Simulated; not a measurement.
All cells: G0W0@PBE, full frequency by contour deformation, all-electron datasets in plane waves (scalar-relativistic, Gaussian nuclei); response cutoff 200 eV, empty bands to 200 eV, primitive cells on a 4×4×4 mesh, no spin-orbit coupling. Band edges are those of the mesh. The mesh is coarse, the sums aren't at the basis limit and many cells are compressed or hypothetical, so the values aren't those of the ambient crystals.

Question: Order these cells by the G0W0 gap between the Kohn-Sham band edges, smallest first.
A. Rb$_{2}$O (Fm-3m), 3 atoms, 18.6 Å³ an atom
B. LiBr (Fm-3m), 2 atoms, 20.1 Å³ an atom
C. SiC (F-43m), 2 atoms, 9.3 Å³ an atom
D. NaCl (Fm-3m), 2 atoms, 15.3 Å³ an atom

Answer: C (2.11 eV), A (3.86 eV), B (7.34 eV), D (9.90 eV).

Model cells at fixed atoms, which needn't be the relaxed known crystals.
